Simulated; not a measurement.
**Na3Re2Te2: competing structures**

Theory: DFT PBE, scalar-relativistic, plane waves, PAW. Settings: cutoff 420 eV, Γ-centred meshes spaced at most about 0.3 Å⁻¹, and about 0.25 Å⁻¹ or finer for metals (2π included), Gaussian smearing. No spin polarisation.

Energies over the elements count from the elements' standard structures at the same level, with no fitted energy shifts.

Temperature and zero-point effects are left out. The comparison covers the computed candidates alone. These runs have no spin–orbit coupling, which can matter for Re and Te. The reference form of Te is held partly by dispersion forces, which this level lacks.

Invented guesses were relaxed alike, and ends that match in structure were merged. ΔE counts from the first row. Coordination counts Na or Re atoms around Te (for each partner element, those within 1.25 times its shortest distance or 1.15 times the sum of covalent radii, where it is the nearest in units of that sum or under 1.3; a plus sign parts groups by distance over the sum of covalent radii). The ends were matched against large subsets of the Crystallography Open Database and the Materials Project, so a missing match doesn't prove that a structure is unreported.

```tsv
#	reached from	type and space group	atoms	Å³/atom	coordination	ΔE (meV/atom)	gap on mesh (eV)	in databases
1	Ho2Al3Si2 type (C2/m)	C2/m (No. 12)	7	23.0	Te 10	0	0.00	no match
2	Tb2Mg3Ni2 type (Cmmm)	Cmmm (No. 65)	7	26.4	Te 8+2	135	0.00	no match
3	Y2B3C2 type (Cmmm)	Cmmm (No. 65)	7	25.4	Te 4+4+2	371	0.00	no match
```

The lowest: Space group C2/m (No. 12), monoclinic, a = 10.085 Å, b = 4.681 Å, c = 6.946 Å, β = 101.3°. Around Na on a site of symmetry m lie 1 Te at 2.96 Å, 2 Re at 3.09 Å, 2 Te at 3.14 Å, 1 Re at 3.28 Å, 2 Na at 3.31 Å, 2 Re at 3.47 Å and 2 Te at 3.48–3.51 Å; around Na on a site of symmetry 2/m lie 2 Re at 3.16 Å, 4 Te at 3.24 Å and 4 Na at 3.31 Å; around Re lie 1 Re at 2.35 Å, 3 Te at 2.67–2.82 Å, 4 Na at 3.09–3.28 Å and 2 Na at 3.47 Å; Te is surrounded by 3 Re at 2.67–2.82 Å, 1 Na at 2.96 Å, 4 Na at 3.14–3.24 Å and 2 Na at 3.48–3.51 Å. Its energy over the elements is +0.17 eV/atom. The separate elements lie lower, so it is unstable against them. An observed structure of this formula, if there is one, may be missing.

```xyz
7
Lattice="5.0427 -2.3405 0.0000 5.0427 2.3405 0.0000 -1.3566 0.0000 6.8122" Properties=species:S:1:pos:R:3 pbc="T T T"
Na    3.3993    0.0000    1.6741
Na    5.3294    0.0000    5.1382
Na    0.0000    0.0000    0.0000
Re    0.4614    0.0000    3.1298
Re    8.2673    0.0000    3.6824
Te    6.3531    0.0000    1.8152
Te    2.3756    0.0000    4.9970
```

The second: Space group Cmmm (No. 65), orthorhombic, a = 3.609 Å, b = 31.011 Å, c = 3.297 Å. Na on a site of symmetry m2m has 2 Na at 3.30 Å, 4 Te at 3.34 Å, 2 Na at 3.61 Å, 4 Na at 3.90 Å and 1 Re at 3.92 Å; Na on a site of symmetry mmm is surrounded by 2 Na at 3.30 Å, 2 Na at 3.61 Å and 8 Na at 3.90 Å; Re has 2 Re at 2.41 Å, 4 Te at 2.95 Å, 2 Re at 3.30 Å, 2 Re at 3.61 Å, 2 Te at 3.64 Å and 1 Na at 3.92 Å; Te has 4 Re at 2.95 Å, 2 Te at 3.30 Å, 4 Na at 3.34 Å, 2 Te at 3.61 Å and 2 Re at 3.64 Å. Counting Na or Re atoms around Te, the first has Te 10 and the second has Te 8+2. Cells relaxed within their symmetry can be saddle points.

```
CELL_PARAMETERS angstrom
1.80428 -15.50557 0.00000
1.80428 15.50557 0.00000
0.00000 0.00000 3.29666
ATOMIC_POSITIONS crystal
Na 0.40215 0.59785 0.50000
Na 0.59785 0.40215 0.50000
Na 0.00000 0.00000 0.00000
Re 0.27570 0.72430 0.50000
Re 0.72430 0.27570 0.50000
Te 0.82879 0.17121 0.00000
Te 0.17121 0.82879 0.00000
```

Some structure types and database cells were kept out of the candidates from the start, so a known form may be missing.
